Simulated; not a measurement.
All numbers below come from DFT PBE, scalar-relativistic, plane waves, PAW. Settings: cutoff 420 eV, Γ-centred meshes spaced at most about 0.3 Å⁻¹ (2π included), Gaussian smearing. No spin polarisation in the final relaxations.

Each of these unrelaxed guesses is relaxed in cell and atoms within its symmetry. A guess keeps its type if space group and coordination stay and the shape of the cell changes little (axis ratios within about 15 %, angles within 6°); the volume may change.

1. Be3P2

Space group Cmcm (No. 63). a = 2.874 Å, b = 9.624 Å, c = 7.572 Å, α = 90.00°, β = 90.00°, γ = 90.00°
```tsv
atom	site	symmetry	x	y	z
Be	8f	m..	0.0000	0.3668	0.4199
Be	4c	m2m	0.0000	0.1073	0.2500
P	4a	2/m..	0.0000	0.0000	0.0000
P	4c	m2m	0.5000	0.2540	0.2500
```

2. LiF

Space group R32:H (No. 155). a = 5.687 Å, b = 5.687 Å, c = 10.115 Å, α = 90.00°, β = 90.00°, γ = 120.00°
| atom | site | symmetry | x | y | z |
| --- | --- | --- | --- | --- | --- |
| Li | 6c | 3. | 0.3333 | 0.6667 | 0.8314 |
| Li | 9d | .2 | 0.6122 | 0.6122 | 0.0000 |
| F | 6c | 3. | 0.3333 | 0.6667 | 0.0019 |
| F | 9e | .2 | 0.9455 | 0.2788 | 0.1667 |

Question: Which guesses survive the relaxation?

Answer: Guess 2 keeps its type.

```json
{"guess": "1", "kept": "no", "start group": "Cmcm", "end group": "Cmcm", "V start (Å³/atom)": "10.5", "V end": "17.0", "b/a and c/a, end over start": "1.03, 0.84", "nearest neighbours start": "Be 4, P 6", "nearest neighbours end": "Be 6/8, P 4/6"}
{"guess": "2", "kept": "yes", "start group": "R32", "end group": "R32", "V start (Å³/atom)": "9.4", "V end": "12.0", "b/a and c/a, end over start": "1.00, 0.99", "nearest neighbours start": "F 4, Li 4", "nearest neighbours end": "F 4, Li 4"}
```

Neighbours count within 15 % of an atom's shortest distance; end groups are read at 0.02 Å (0.05 Å in metals).

Weakly bound directions are ill-defined at this level, which has no dispersion term (Be3P2 Cmcm). Cells relaxed within their symmetry can be saddle points.

In counts of neighbours, a slash parts the counts of unlike sites.

Of two of the runs behind this (PBE cell relaxation; inputs of 10 atoms), the shorter needed 53 s of wall time and the longer 84 s, on one thread of Arm Neoverse V1. Launch command: `dft run input.yaml --threads 1 --pin off --max-ram 2560MiB --backend cpu --events-out ev --progress --plain --runs-dir out`. The hosts were shared, so the times are rough. The program was a development build.
